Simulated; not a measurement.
## Two states of Ca4IN2

```
CELL_PARAMETERS angstrom
1.90057 3.36478 -0.01816
-1.95715 3.39745 0.01366
-0.18206 -0.01486 22.24151
ATOMIC_POSITIONS crystal
I 0.67575 0.66297 0.25172
N 0.99337 0.00100 0.00154
N 0.98613 0.98179 0.50160
Ca 0.35745 0.32287 0.08237
Ca 0.67658 0.66030 0.58088
Ca 0.34268 0.34882 0.41605
Ca 0.64748 0.66911 0.91685
```

The numbers come from plane-wave PAW DFT: PBE, 420 eV, 5×5×1 Γ-centred k points, fermi-dirac occupations (width 0.1 eV). Nothing was relaxed. The cell carries a charge of +1 e on a uniform background.

State A: N2 down, N3 down (collinear spin). State B: no moments (collinear spin).

Question: Compare the two self-consistent states.

Answer: State A is lower by 7.3 meV an atom at zero smearing; in free energy at this smearing B lies +4.5 meV an atom from A. So small a gap isn't resolved on this mesh where a state is a metal.

```json
{"state": "A", "free energy (meV/atom)": "0.0", "largest moment in a small sphere (μB)": "0.44", "net moment (μB/cell)": "0.82", "gap on mesh (eV)": "metal", "pressure (GPa)": "n/a", "largest force (eV/Å)": "2.84"}
{"state": "B", "free energy (meV/atom)": "4.5", "largest moment in a small sphere (μB)": "0.00", "net moment (μB/cell)": "0.00", "gap on mesh (eV)": "metal", "pressure (GPa)": "n/a", "largest force (eV/Å)": "2.96"}
```

Origin: a cell with a point defect, so it need not be a known compound. Caveats: the exchange-correlation potential is rough where the density is thin; the k mesh is coarse if the cell is a metal; atoms or cell far from equilibrium; charged cell with a uniform background; the input typed no starting moments.

Timing: of two timed runs behind this (inputs of 7 atoms), the shorter needed 46 s of wall time and the longer 79 s, on one thread (processor not recorded). The program was a development build.
